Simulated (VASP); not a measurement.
Crystal: Ti2Ga3.

```
Ti Ga
1.0
     4.38793    0.00000    0.00000
     0.00000    4.38793    0.00000
     0.00000    0.00000    4.38793
Ti Ga
2 3
Direct
  0.50000 0.50000 0.50000
  0.00000 0.00000 0.00000
  0.50000 0.00000 0.00000
  0.00000 0.50000 0.00000
  0.00000 0.00000 0.50000
```

The cell was built by a generator and needn't be a form met in nature.

```yaml
Program: VASP 6.6.1
Task: relaxation of cell and atoms
Functional: PBE
Potentials_or_basis: VASP PAW PBE potentials, release 64 (Ti_sv, Ga_d)
Cutoff: 520 eV
k_mesh: 4 × 4 × 4
Occupations: gaussian, width 0.15 eV
Spin: no spin polarisation
```

At the start: pressure 23.9 GPa; volume 16.90 Å³/atom.

Question: Where does the relaxation end?

Answer: Over 4 steps the energy falls by 287.6 meV/atom and the volume is 21.78 Å³/atom (+28.9 %); space group Pm-3m (No. 221, to 0.05 Å).

The path:
```tsv
step	energy change (eV)	largest force (eV/Å)	pressure (GPa)	volume (Å³)
1	0.0000	0.0000	23.93	84.48
2	-0.9735	0.0000	-3.71	119.25
3	-1.3732	0.0000	1.76	104.76
4	-1.4380	0.0000	-0.38	108.89
```

Final structure:
```
Ti Ga
1.0
     4.77529    0.00000    0.00000
     0.00000    4.77529    0.00000
     0.00000    0.00000    4.77529
Ti Ga
2 3
Direct
  0.50000 0.50000 0.50000
  0.00000 0.00000 0.00000
  0.50000 0.00000 0.00000
  0.00000 0.50000 0.00000
  0.00000 0.00000 0.50000
```

Caveat: the volume moved by over 15 % at a fixed basis, so the end points are rough.

The PBE cell relaxation behind this (5 atoms in its input) took 90 s of wall time on one MPI rank of Intel Xeon 6975P-C (Granite Rapids). Launch command: `mpirun -np 1 vasp_std > vasp.out`. The host was shared, so the time is rough.
